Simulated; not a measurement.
Vibrational response of SrZrO₂

Computed with DFT PBE, scalar-relativistic, plane waves, PAW. Settings: 420 eV plane-wave cutoff, Γ-centred 12×12×14 mesh, Fermi-Dirac smearing of 0.15 eV. No spin polarisation. Phonons by linear response, acoustic sum rule imposed.

Equilibrium structure at this level:
```yaml
crystal:
  lattice:
    - [4.22742, 0.00000, 0.00000]
    - [0.00000, 4.22742, 0.00000]
    - [0.00000, 0.00000, 3.64339]
  atoms:
    - { symbol: Sr, position: [0.50000, 0.50000, 0.50000] }
    - { symbol: Zr, position: [0.00000, 0.00000, 0.00000] }
    - { symbol: O, position: [0.50000, 0.00000, 0.00000] }
    - { symbol: O, position: [0.00000, 0.50000, 0.00000] }
```

The cell was found from a structure generator's guess, not taken from experiment. In a metal, frequencies depend on the k mesh and the smearing, soft modes most. A semilocal functional can close a gap that the real compound has.

Optical modes at Γ:
```json
{"frequency (THz)": "3.89", "degeneracy": "1"}
{"frequency (THz)": "4.42", "degeneracy": "2"}
{"frequency (THz)": "6.89", "degeneracy": "2"}
{"frequency (THz)": "7.31", "degeneracy": "1"}
{"frequency (THz)": "9.48", "degeneracy": "1"}
{"frequency (THz)": "13.31", "degeneracy": "2"}
```

All 9 optical modes at Γ are real: no displacement of atoms at fixed cell lowers the energy to second order. Strains and modes at other wave vectors aren't tested by this run.

The PBE phonon run behind this took 7.1 min (wall time) on one thread of Arm Neoverse V1, with a peak memory of 1.7 GiB. Launch command: `dft run input.yaml --threads 1 --pin off --max-ram 2560MiB --backend cpu --events-out ev --progress --plain --runs-dir out`. The host was shared, so the time is rough. The program was a development build.
